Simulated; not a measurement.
## Forms of K3HF4: one energy to predict

Theory: DFT PBE, scalar-relativistic, plane waves, PAW. All cells share a 420 eV cutoff and Γ-centred k meshes spaced about 0.3 Å⁻¹ or finer (0.25 for metals, 2π included). No spin polarisation.

Temperature and zero-point effects are left out. Rows are sorted by volume; energies count from the lowest form computed. Coordination counts F or H atoms around K (for each partner element, those within 1.25 times its shortest distance or 1.15 times the sum of covalent radii, where it is the nearest in units of that sum or under 1.3; a plus sign parts groups by distance over the sum of covalent radii; a slash parts the counts of unlike sites).

| row | form | source | atoms | coordination | V (Å³/atom) | gap on mesh (eV) | ΔE (meV/atom) |
| --- | --- | --- | --- | --- | --- | --- | --- |
| 1 | R3m | invented | 8 | K 6+1 | 17.8 | 5.41 | 112 |
| 2 | Pmmm | invented | 8 | K 6/8 | 17.8 | 4.90 | 0 |
| 3 | Pmm2 | invented | 8 | K 1+4/6/7 | 18.4 | 4.13 | 143 |
| 4 | Pm | invented | 8 | K 5/6/7+4 | 18.7 | 4.24 | ? |
| 5 | Pm | invented | 8 | K 4/5/6 | 20.9 | 4.78 | 2 |
| 6 | Cmmm | invented | 8 | K 2/4 | 22.6 | 4.73 | 73 |

The cell of row 4:

```
K H F
1.0
     3.71379    0.00000    0.00000
     0.00000    3.82804    0.00000
    -0.05431    0.00000   10.54363
K H F
3 1 4
Direct
  0.18598 0.50000 0.13031
  0.68399 0.00000 0.44144
  0.69234 0.00000 0.82168
  0.19013 0.50000 0.72006
  0.19212 0.50000 0.81214
  0.18124 0.50000 0.36701
  0.68396 0.00000 0.06160
  0.19024 0.00000 0.64575
```

Q: How far above the lowest form does the open row lie?

A: 100 meV/atom, which puts it above row 6 and below row 1. Counting F or H atoms around K, row 4 has K 5/6/7+4 and the lowest form (row 2) has K 6/8.

An observed structure of this formula, if there is one, may be missing.

Kohn–Sham gaps at this level usually fall short of measured ones. With hydrogen, zero-point motion can shift such differences by 10 meV/atom or more. Cells relaxed within their symmetry can be saddle points. Some types were kept out of the candidates beforehand, so the set may lack a known form.

Cost: 12 of the runs behind this (inputs of 8 atoms; 2 unconverged or failed) lasted 48 s to 2.4 min of wall time each (median 86 s), on one thread of Intel Xeon Platinum 8259CL (Skylake/Cascade Lake). Launch command: `dft run input.yaml --threads 1 --pin off --max-ram 2560MiB --backend cpu --events-out ev --progress --plain --runs-dir out`. The hosts were shared, and the program was a development build.
